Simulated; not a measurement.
**ZrS (rocksalt): exact exchange against the cheap answer (a further series)**

One table from this session's results is given with a row withheld; the runs are named, their logs left out.

Method: DFT at several levels, plane waves, PAW.

**The starting structure**

Symmetry: Fm-3m, No. 225, cubic system. The conventional cell has a = 5.250 Å, b = 5.250 Å, c = 5.250 Å, α = 90.00°, β = 90.00°, γ = 90.00°. Zr (site symmetry m-3m) is surrounded by 6 S at 2.63 Å. S (site symmetry m-3m) is surrounded by 6 Zr at 2.63 Å.

Structure file:

```cif
data_structure
_symmetry_space_group_name_H-M 'Fm-3m'
_symmetry_Int_Tables_number 225
_cell_length_a 5.2500
_cell_length_b 5.2500
_cell_length_c 5.2500
_cell_angle_alpha 90.000
_cell_angle_beta 90.000
_cell_angle_gamma 90.000
_cell_volume 144.70
loop_
_atom_site_label
_atom_site_type_symbol
_atom_site_symmetry_multiplicity
_atom_site_Wyckoff_symbol
_atom_site_fract_x
_atom_site_fract_y
_atom_site_fract_z
_atom_site_occupancy
Zr1 Zr 4 b 0.50000 0.00000 0.00000 1
S1 S 4 a 0.00000 0.00000 0.00000 1
```

At PBE, an earlier run found -1.78 GPa for this cell of 18.088 Å³/atom (8×8×8 mesh), no gap.

The cell stays fixed from here on.

Levels to run, all on a 6×6×6 mesh: PBE0 + D4; PBE0; PBE0 form (fraction 0.4). Hardware: 4 threads of Arm Neoverse V1, shared host.

An earlier series ran PBE on this mesh: volume 18.088 Å³/atom, pressure -1.32 GPa, no gap.

Set-up of the first run:

input.yaml reads:

```yaml
crystal:
  lattice:
    - [0.0, 2.6250004535, 2.6250004535]
    - [2.6250004535, 0.0, 2.6250004535]
    - [2.6250004535, 2.6250004535, 0.0]
  atoms:
    - { symbol: Zr, position: [0.5, 0.5, 0.5] }
    - { symbol: S, position: [0.0, 0.0, 0.0] }
basis:
  ecutwfc: 420
  ecutrho_ratio: 4
kpoints:
  mp_grid: { grid: [6, 6, 6] }
hamiltonian:
  xc: pbe0
  dispersion: d4
scf:
  occupations: { method: gaussian, width: 0.05 }
  n_extra_bands: 13
output:
  forces: true
  stress: true
  eigenvalues: true
  populations: true
  dos: { projected: true, de: 0.02 }
```

Run with:

```console
> dft run input.yaml --threads 4 --pin off --max-ram 8192MiB --backend cpu --events-out ev --progress --plain --runs-dir out
```

Among the steps run: PBE0 + D4; PBE0; PBE0 form (fraction 0.4).

One of the session's tables, all rows but one given; the rest of the session is left out.

It belongs to the step «The sweep». 

```
                   level  pressure (GPa)
    PBE (earlier series)            -1.3
               PBE0 + D4               ?
                    PBE0            -4.6
PBE0 form (fraction 0.4)            -6.5
```

Q: Estimate the row for PBE0 + D4 from the others.

The run gave: pressure (GPa): -7.4. In the column «pressure (GPa)» it is the lowest.

Every hybrid shown leaves the cell metallic on this mesh. Levels with a dispersion term owe part of their pull to it. «metal» means no gap on the mesh; bands that overlap can still move apart without opening one. Gaps are over this coarse mesh alone, and total energies of different levels can't be compared. The program warned that the SCF threshold is loose for the stress of this hybrid run. For a metal under a hybrid functional this mesh is coarse.

Caveats from the session: Warnings in the runs' records: stress scf threshold loose, filled band counts differ across k points, stress exchange threshold loose.

Time and hardware: 5 timed runs behind this (inputs of 2 atoms) took 0.5 to 11 s of wall time each (median 11 s), on 4 threads of Arm Neoverse V1. Of these: PBE single point (2 runs), 0.5 to 0.55 s each; PBE0 single point, 11 s. Each time covers all that its run computed. The machines were shared, so the times are rough. The program was a development build.
